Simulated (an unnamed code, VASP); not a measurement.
# MoS2: VASP beside the unnamed code, part 2 of 2

Wanted: the spread between two codes on one cell, functional and k mesh. The cell is taken from a series of runs on this material, whose earlier steps may have relaxed, scaled, displaced or heated it; both programs get it as it stands.

VASP 6.6.1 and the unnamed code.

So far: Starting point; the unnamed code: single point, PBE with D3(BJ), spin-orbit coupling; VASP: single point, PBE with D3(BJ), spin-orbit coupling.

**3. VASP: single point, PBE with D3(BJ), spin-orbit coupling (continued)**

Level of this step: PBE with D3(BJ), spin-orbit coupling, no spin polarisation; plane waves and PAW (S, Mo_sv) (VASP).

Numbers of over 12 decimals in the logs are rounded to 6 here.

Parts of OUTCAR (step 3):

```text
ion  position               nearest neighbor table
   1  0.333  0.667  0.681-   5 2.41   5 2.41   5 2.41
   2  0.333  0.667  0.558-   5 2.40   5 2.40   5 2.40
   3  0.667  0.333  0.442-   6 2.40   6 2.40   6 2.40
   4  0.667  0.333  0.319-   6 2.41   6 2.41   6 2.41
   5  0.667  0.333  0.620-   2 2.40   2 2.40   2 2.40   1 2.41   1 2.41   1 2.41
   6  0.333  0.667  0.380-   3 2.40   3 2.40   3 2.40   4 2.41   4 2.41   4 2.41

  LATTYP: Found a hexagonal cell.
 ALAT       =     3.1690000002
 C/A-ratio  =     7.9811599869

 Subroutine GETGRP returns: Found 12 space group operations
 (whereof 12 operations were pure point group operations)

The static configuration has the point symmetry D_3d.

 Found     37 irreducible k-points:

   k-points           NKPTS =     37   k-points in BZ     NKDIM =     37   number of bands    NBANDS=     64

   dimension x,y,z NGX =    24 NGY =   24 NGZ =  168
   dimension x,y,z NGXF=    48 NGYF=   48 NGZF=  336

   ENCUT  =  400.0 eV  29.40 Ry    5.42 a.u.   5.17  5.17 41.25*2*pi/ulx,y,z

   NELECT =      52.0000    total number of electrons

 k-points in reciprocal lattice and weights: Automatic mesh
   0.00000000  0.00000000  0.00000000       0.003
   0.05555556 -0.00000000  0.00000000       0.019
   0.11111111 -0.00000000  0.00000000       0.019
   0.16666667 -0.00000000  0.00000000       0.019
   0.22222222 -0.00000000  0.00000000       0.019
   0.27777778  0.00000000  0.00000000       0.019
   0.33333333  0.00000000  0.00000000       0.019
   0.38888889  0.00000000  0.00000000       0.019
   0.44444444 -0.00000000  0.00000000       0.019
[...]
0.33333333  0.27777778  0.00000000       0.037
   0.33333333  0.33333333  0.00000000       0.006

 average (electrostatic) potential at core
       1 -90.9890       2 -91.0099       3 -91.0099       4 -90.9890       5 -81.2859
       6 -81.2859

 E-fermi :   1.4153

 k-point     1 :       0.0000    0.0000    0.0000
  band No.  band energies     occupation
    ...
     48      -0.9364      1.00000
     49       0.0938      1.00000
     50       0.0938      1.00000
     51       0.8274      1.00000
     52       0.8274      1.00000
     53       3.0268      0.00000
     54       3.0268      0.00000
     55       3.0489      0.00000
     56       3.0489      0.00000
     57       3.1020      0.00000
    ...

 k-point     2 :       0.0556   -0.0000    0.0000
  band No.  band energies     occupation
    ...
     48      -0.7234      1.00000
     49       0.0865      1.00000
     50       0.0865      1.00000
     51       0.7573      1.00000
     52       0.7573      1.00000
     53       3.0026      0.00000
     54       3.0026      0.00000
     55       3.0115      0.00000
     56       3.0115      0.00000
     57       3.1321      0.00000
    ...

 k-point     3 :       0.1111   -0.0000    0.0000
  band No.  band energies     occupation
    ...
     48      -0.5534      1.00000
     49       0.0438      1.00000
     50       0.0438      1.00000
     51       0.5328      1.00000
     52       0.5328      1.00000
     53       2.8621      0.00000
     54       2.8621      0.00000
     55       2.8979      0.00000
     56       2.8979      0.00000
     57       2.9212      0.00000
    ...

 Edisp (eV)   -2.23246

  Total      -1.23697    -1.23697    -0.29230     0.00000    -0.00000     0.00000
  in kB      -9.00958    -9.00958    -2.12903     0.00000    -0.00000     0.00000
  external pressure =       -6.72 kB  Pullay stress =        0.00 kB

  energy-cutoff  :      400.00
  volume of cell :      219.97
      direct lattice vectors                 reciprocal lattice vectors
     3.169000000  0.000000000  0.000000000     0.315556958  0.182186895  0.000000000
    -1.584500000  2.744434505  0.000000000     0.000000000  0.364373789  0.000000000
     0.000000000  0.000000000 25.292296000     0.000000000  0.000000000  0.039537731

 POSITION                                       TOTAL-FORCE (eV/Angst)
 -----------------------------------------------------------------------------------
     -0.00000      1.82962     17.23286         0.000000      0.000000     -0.005957
     -0.00000      1.82962     14.11096         0.000000     -0.000000      0.005700
      1.58450      0.91481     11.18134        -0.000000      0.000000     -0.005700
      1.58450      0.91481      8.05943         0.000000     -0.000000      0.005957
      1.58450      0.91481     15.67110         0.000000      0.000000      0.001040
     -0.00000      1.82962      9.62120        -0.000000      0.000000     -0.001040
 -----------------------------------------------------------------------------------
    total drift:                                0.000001      0.000002     -0.000000

  FREE ENERGIE OF THE ION-ELECTRON SYSTEM (eV)
  ---------------------------------------------------
  free  energy   TOTEN  =       -46.0596436619 eV

  energy  without entropy=      -46.0596436619  energy(sigma->0) =      -46.05964366

 Spin-Orbit-Coupling matrix elements
 Ion:    1  E_soc:     -0.0022433
 Ion:    2  E_soc:     -0.0022595
 Ion:    3  E_soc:     -0.0022595
 Ion:    4  E_soc:     -0.0022433
 Ion:    5  E_soc:     -0.1915724
 Ion:    6  E_soc:     -0.1915724

 total charge
# of ion       s       p       d       tot
------------------------------------------
    1        1.363   2.340   0.000   3.703
    2        1.365   2.339   0.000   3.705
    3        1.365   2.339   0.000   3.705
    4        1.363   2.340   0.000   3.703
    5        2.291   6.224   3.948  12.464
    6        2.291   6.224   3.948  12.464
--------------------------------------------------
tot         10.040  21.806   7.897  39.743

 magnetization (x)
# of ion       s       p       d       tot
------------------------------------------
    1        0.000  -0.000   0.000  -0.000
    2        0.000   0.000   0.000   0.000
    3        0.000   0.000   0.000   0.000
    4        0.000   0.000   0.000   0.000
    5       -0.000   0.000   0.000  -0.000
    6        0.000   0.000   0.000   0.000
--------------------------------------------------
tot         -0.000   0.000   0.000   0.000

 magnetization (y)
# of ion       s       p       d       tot
------------------------------------------
    1       -0.000   0.000   0.000   0.000
    2       -0.000  -0.000   0.000  -0.000
    3       -0.000   0.000   0.000   0.000
    4       -0.000   0.000   0.000   0.000
    5       -0.000  -0.000   0.000   0.000
    6       -0.000   0.000   0.000   0.000
--------------------------------------------------
tot         -0.000   0.000   0.000   0.000

 magnetization (z)
# of ion       s       p       d       tot
------------------------------------------
    1        0.000   0.000   0.000   0.000
    2        0.000   0.000   0.000   0.000
    3        0.000   0.000   0.000   0.000
    4        0.000   0.000   0.000   0.000
    5        0.000   0.000   0.000   0.000
    6        0.000   0.000   0.000   0.000
--------------------------------------------------
tot          0.000   0.000   0.000   0.000

[... 3 further parts left out ...]
```

This run has no spin polarisation, so a moment on Mo, if there is one, isn't seen.

**4. Differences**

Known differences besides the potentials themselves: spin-orbit coupling enters by fully relativistic files in the unnamed code and inside the spheres in VASP; the cutoff is 600 eV in the unnamed code and 400 eV in VASP. Total energies have different zeros and are not compared.

Both answers:

| quantity | unnamed code | VASP | difference |
| --- | --- | --- | --- |
| gap on the k mesh (eV) | 1.159 | 1.176 | -0.017 |

The largest component of a force difference here is 8 meV/Å. A gap on the mesh is an upper bound, since the band edges may lie between its points. Where the cell holds vacuum, a pressure given here is an average over it and none of the material.

**5. What came out**

```json
{
  "difference in gap on the k mesh (single point, PBE with D3(BJ), spin-orbit coupling)": "-0.017 eV"
}
```

The difference in gap on the k mesh is -0.017 eV (single point, PBE with D3(BJ), spin-orbit coupling), within the 0.08 eV picked in this series as the mark of a large difference. How closely two codes agree says nothing of how well the functional describes the real material.

[Lines on the potential files, build, host, timing and source positions are cut from VASP's logs without a mark.]

[Logs are printed without paths, hosts, clocks, repeated set-up lines and the standing remarks that a program may print on its own settings, such as how far it seeks lower states.]

[Hosts, paths, dates, database ids (printed as entryN), source tags and the programs' standing remarks are cut or masked in the printed files.]

[VASP runs that did not converge can be left out without a line of their own.]
